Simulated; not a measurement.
Is this In₃GaP₄ structure stable?

The cell was found from a structure generator's guess, not taken from experiment.

Method: DFT PBE, scalar-relativistic, plane waves, PAW. The final run on the 8-atom cell used 420 eV, a Γ-centred 6×6×6 mesh, 0.02 eV smearing and no spin polarisation.

Space group P-43m (No. 215). a = 5.846 Å, b = 5.846 Å, c = 5.846 Å, α = 90.00°, β = 90.00°, γ = 90.00°
```tsv
atom	site	symmetry	x	y	z
In	3c	-42.m	0.5000	0.0000	0.5000
Ga	1a	-43m	0.0000	0.0000	0.0000
P	4e	.3m	0.2390	0.7610	0.7610
```

The zero of energy is the elements' standard structures at the same level; no fitted shifts are applied. The references include black phosphorus.

Question: These tests were run: energy against the elements; random kick, then relaxation without symmetry; phonons at Γ; elastic tensor. What do they show?

Answer:

| test | result |
| --- | --- |
| energy against the elements | −0.275 eV/atom |
| random kick, then relaxation without symmetry | returns |
| phonons at Γ | lowest optical mode 67 cm⁻¹ |
| elastic tensor | least eigenvalue 45 GPa |

It fails none of these tests. Whether a mixture of other phases lies lower isn't tested here. Phonons away from Γ weren't computed.

The reference form of P is held partly by dispersion forces, which this level lacks. The kick test ran on a coarse mesh. The run for the phonons used a 6×6×6 k mesh. The run for the elastic tensor used a 6×6×6 k mesh.

Wall-clock times, where recorded: PBE single point (8 atoms), 1.8 s; PBE cell relaxation (8 atoms), 10 s; PBE phonon run, 3.5 min; PBE elastic-constant run (8 atoms), 5 min. They ran on 4 threads of Arm Neoverse V2. The times give a sense of scale, and aren't a controlled comparison. The hosts were shared with other jobs. The program was a development build.
